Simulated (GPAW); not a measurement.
Crystal: CuO.

```
Cu O
1.0
     3.17550    0.00000    0.00000
     0.00000    3.17550    0.00000
     0.00000    0.00000    4.64953
Cu O
2 2
Cartesian
  0.0000 0.0000 0.0000
  1.5877 1.5877 0.0000
  1.5877 0.0000 1.2414
  0.0000 1.5877 3.4081
```

The cell was built by a generator and needn't be a form met in nature.

```yaml
Program: GPAW 26.7.0
Task: relaxation of cell and atoms
Functional: PBE
Dispersion: D3(BJ)
Potentials_or_basis: GPAW PAW data sets (gpaw-data 1.2.1)
Cutoff: 800 eV
Basis: pw
k_mesh: 6 × 6 × 4
Occupations: fermi-dirac, width 0.05 eV
Spin: no spin polarisation
```

At the start: pressure 15.1 GPa; volume 11.72 Å³/atom.

How do energy, volume and symmetry change on relaxing?

Over 23 steps the energy falls by 707.5 meV/atom and the volume is 11.80 Å³/atom (+0.6 %); space group P4/nmm (No. 129, to 0.05 Å).

The path:
```
step  energy change (eV)  largest force (eV/Å)  pressure (GPa)  volume (Å³)
   1              0.0000                0.6454           15.09        46.88
   2             -0.1364                0.6690           13.19        47.44
   3             -0.8430                0.8709            3.23        51.34
   4             -1.2745                1.1456           -3.62        55.39
   5             -1.4773                1.2200           -8.58        59.49
   6             -1.5516                1.1565           -8.52        59.93
   7             -1.9735                1.3076           -7.28        60.42
   8             -2.3655                1.0191           -9.57        60.86
   9             -2.6522                0.3252           -7.16        58.09
  10             -2.7423                0.0474            0.74        54.59
  11             -2.7677                0.0121           -0.86        54.33
  12             -2.7942                0.0013           -2.01        52.97
  13             -2.8168                0.0175           -3.13        50.71
  14             -2.8087                0.2006           -3.13        48.09
  15             -2.8267                0.0524           -1.18        48.95
  16             -2.8264                0.0603           -0.53        48.54
  17             -2.8260                0.0652           -0.31        48.34
  18             -2.8258                0.0689           -0.12        48.13
  19             -2.8255                0.0697            0.22        47.70
  20             -2.8256                0.0583            0.54        47.20
  21             -2.8270                0.0341            0.57        46.89
  22             -2.8290                0.0137            0.23        47.00
  23             -2.8302                0.0051            0.00        47.19
```

Final structure:
```yaml
crystal:
  lattice:
    - [3.88685, 0.00000, 0.00000]
    - [0.00000, 3.88685, 0.00000]
    - [0.00000, 0.00000, 3.12349]
  atoms:
    - { symbol: Cu, position: [0.00000, 0.00000, 0.00000] }
    - { symbol: Cu, position: [0.50000, 0.50000, 0.00000] }
    - { symbol: O, position: [0.50000, 0.00000, 0.95344] }
    - { symbol: O, position: [0.00000, 0.50000, 0.04656] }
```

Caveat: with this Cu data set, volumes or pressures lay over 1.5 % or 2 GPa off other programs in two to four cells of ten; the real-space grid changes only in steps as the cell moves; the run has no spin polarisation; pairwise dispersion overbinds metals, which lowers pressure and volume.

The PBE+D3(BJ) cell relaxation behind this (4 atoms in its input) took 23 min on one thread of Arm Neoverse V1. The host was shared, so the time is rough.
